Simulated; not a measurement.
The calculation used DFT PBE, scalar-relativistic, plane waves, PAW. Settings: cutoff 420 eV, Γ-centred meshes spaced at most about 0.3 Å⁻¹ (2π included), Gaussian smearing. No spin polarisation.

All energies are static (0 K, no zero-point motion).

Compare these two cells of MgCd3Te4, each relaxed at this level.

A.

```xyz
8
Lattice="4.6606 0.0000 0.0000 -2.3303 4.0362 0.0000 0.0000 0.0000 15.2377" Properties=species:S:1:pos:R:3 pbc="T T T"
Mg    0.0000    2.6908    7.5774
Cd    0.0000    2.6908   15.2215
Cd    2.3303    1.3454    3.8302
Cd    2.3303    1.3454   11.3849
Te    0.0000    2.6908    2.8543
Te    0.0000    2.6908   10.4059
Te    2.3303    1.3454    6.6995
Te    2.3303    1.3454   14.2528
```

B.

```xyz
8
Lattice="-3.2953 3.2953 6.5905 3.2953 -3.2953 6.5905 3.2953 3.2953 -6.5905" Properties=species:S:1:pos:R:3 pbc="T T T"
Mg    0.0000    0.0000    0.0000
Cd    0.0000    3.2953    3.2952
Cd    0.0000    0.0000    6.5905
Cd    3.2953    0.0000    3.2952
Te   -1.6673    1.6673    8.2199
Te    1.6673    1.6673    4.9610
Te    1.6673   -1.6673    8.2199
Te    1.6280    1.6280   -1.6294
```

Question: Which would you expect to be lower, and how large is the difference?

Answer: They are level within the accuracy (3 meV/atom apart, with B the lower in these runs). A has Mg and Cd ordered on wurtzite sites, space group P3m1 (No. 156), 35.8 Å³/atom and a gap of 0.90 eV on its mesh; B has Mg and Cd ordered on zinc blende sites, space group I-42m (No. 121), 35.8 Å³/atom and a gap of 1.02 eV. In A, Mg has 4 Te at 2.83 Å; around Cd on its first site lie 4 Te at 2.86–2.87 Å; around Te on its first site lie 4 Cd at 2.86–2.87 Å; 5 more sites not described. In B, Mg has 4 Te at 2.82 Å; around Cd on a site of symmetry -4 lie 4 Te at 2.86 Å; Te is surrounded by 1 Mg at 2.82 Å and 3 Cd at 2.86–2.87 Å; 1 more site not described. Both come from invented guesses. Shaken at random and relaxed again, B came back.

Spin–orbit coupling, which can matter for Te, is left out. Kohn–Sham gaps at this level usually fall short of measured ones. The missing spin–orbit coupling can work the other way here. Cells without such a test can be saddle points.
